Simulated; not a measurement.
An ordered 4-atom cell of InGaP2 on the zincblende lattice (P-4m2) (r2SCAN geometry), in the program:

```cif
data_structure
_symmetry_space_group_name_H-M 'P-4m2'
_symmetry_Int_Tables_number 115
_cell_length_a 4.0043
_cell_length_b 4.0043
_cell_length_c 5.7126
_cell_angle_alpha 90.000
_cell_angle_beta 90.000
_cell_angle_gamma 90.000
_cell_volume 91.60
loop_
_atom_site_label
_atom_site_type_symbol
_atom_site_symmetry_multiplicity
_atom_site_Wyckoff_symbol
_atom_site_fract_x
_atom_site_fract_y
_atom_site_fract_z
_atom_site_occupancy
Ga1 Ga 1 a 0.00000 0.00000 0.00000 1
P1 P 2 g 0.00000 0.50000 0.22865 1
In1 In 1 c 0.50000 0.50000 0.50000 1
```

G0W0@PBE with 344 empty bands, a screening cutoff of 140 eV and a 4×4×2 mesh (PAW, contour deformation) gives 1.518 eV over the mesh points, from a PBE gap of 0.917 eV; it sums over 362 bands with 343 plane waves in the screening and a wave cutoff of 420 eV. No extrapolation in bands, cutoff or mesh was made for G0W0. (Calculated; spin-unpolarised; the phase may be known or hypothetical.)

(1) Another run gave a Kohn-Sham gap of 0.908 eV and a G0W0 gap of 1.528 eV, summing over 362 bands with 343 plane waves in the screening and a wave cutoff of 1088 eV. What was changed?

(2) Estimate the gap with starting point LDA.

(3) Estimate the gap with frequency model Godby-Needs pole.

## Answers

(1) Potentials of the kind norm-conserving. The wave cutoff gives it away.

(2) 1.407 eV (-0.111 eV), from a Kohn-Sham gap of 0.699 eV.

(3) 1.572 eV (+0.054 eV), from a Kohn-Sham gap of 0.917 eV.

Spin-orbit coupling is left out, which matters wherever the heavy atoms make up the band edges.

With a shallow d shell on the cation, G0W0 converges slowly in bands and cutoff, so these values are in doubt.

Cost: 4 timed runs behind this (inputs of 4 atoms) took 2.4 to 5.1 min of wall time each, on 2 threads of Arm Neoverse V1. Launch command: `dft run input.yaml --threads 2 --pin off --max-ram 3686MiB --backend cpu --events-out ev --progress --plain --runs-dir out`. The hosts were shared, and the program was a development build.
